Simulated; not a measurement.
Tl2Te2S: start and end of a relaxation

The cell of Tl2Te2S is invented: random cell by space group and Wyckoff sites (Cm, No. 8). Lengths were set from tabulated atomic sizes, so they are only a guess.

start.cif

```cif
data_structure
_symmetry_space_group_name_H-M 'Cm'
_symmetry_Int_Tables_number 8
_cell_length_a 7.9013
_cell_length_b 5.4236
_cell_length_c 7.8458
_cell_angle_alpha 90.000
_cell_angle_beta 109.584
_cell_angle_gamma 90.000
_cell_volume 316.77
loop_
_atom_site_label
_atom_site_type_symbol
_atom_site_symmetry_multiplicity
_atom_site_Wyckoff_symbol
_atom_site_fract_x
_atom_site_fract_y
_atom_site_fract_z
_atom_site_occupancy
Tl1 Tl 2 a 0.44837 0.50000 0.01047 1
Tl2 Tl 2 a 0.14511 0.50000 0.22881 1
Te1 Te 2 a 0.90411 0.50000 0.72690 1
Te2 Te 2 a 0.51156 0.50000 0.68253 1
S1 S 2 a 0.51507 0.50000 0.47529 1
```

All numbers below come from an electronic-structure code, DFT PBE, scalar-relativistic, plane waves, PAW. Cutoff 420 eV, Gaussian smearing, Γ-centred meshes. Cell and atoms relax first on a coarse mesh, the cell is then made exact in the group found at 0.06 to 0.08 Å, and last on a converged mesh; the steps can't lower the symmetry of their start. No spin polarisation.

end.cif

```cif
data_structure
_symmetry_space_group_name_H-M 'Cm'
_symmetry_Int_Tables_number 8
_cell_length_a 9.5330
_cell_length_b 5.8472
_cell_length_c 7.8843
_cell_angle_alpha 90.000
_cell_angle_beta 110.776
_cell_angle_gamma 90.000
_cell_volume 410.90
loop_
_atom_site_label
_atom_site_type_symbol
_atom_site_symmetry_multiplicity
_atom_site_Wyckoff_symbol
_atom_site_fract_x
_atom_site_fract_y
_atom_site_fract_z
_atom_site_occupancy
Tl1 Tl 2 a 0.84303 0.00000 0.95237 1
Tl2 Tl 2 a 0.65246 0.00000 0.39305 1
Te1 Te 2 a 0.48840 0.00000 0.74396 1
Te2 Te 2 a 0.04925 0.00000 0.67993 1
S1 S 2 a 0.99108 0.00000 0.35469 1
```

The symmetry stays Cm (No. 8). The volume per atom grows by 29.7 %, from 31.7 to 41.1 Å³. The shortest distance goes from 1.64 Å (Te–S) to 2.42 Å (Te–S). The end is written in a standard setting, so origin, axes and order of atoms can differ from the start's.

```yaml
Volume_per_atom: 41.09 Å³
Density: 5.63 g/cm³
Energy_over_the_elements: −0.09 eV/atom
Gap_on_the_6×6×4_mesh_of_the_5-atom_cell: 0 eV (the bands overlap slightly)
```

The zero of energy is the elements' standard structures at the same level; no fitted shifts are applied.

The last run used Gaussian smearing of 0.10 eV. Spin–orbit coupling, which can matter for Te and Tl, is left out. The zero gap may come from the functional, which often closes small gaps. The reference forms of S and Te are held partly by dispersion forces, which this level lacks. A later test with randomly moved atoms led to a structure 20 meV/atom lower, so this end is a saddle point or a shallow minimum. Another cell of the same search, in P1, lies 20 meV/atom lower, so this cell isn't the stable form at this level.

Cost: 3 of the runs behind this (PBE cell relaxation; inputs of 5 atoms) needed 87 s to 7.1 min of wall time each, on one thread of Arm Neoverse V1. Launch command: `dft run input.yaml --threads 1 --pin off --max-ram 2560MiB --backend cpu --events-out ev --progress --plain --runs-dir out`. The hosts were shared, and the program was a development build.
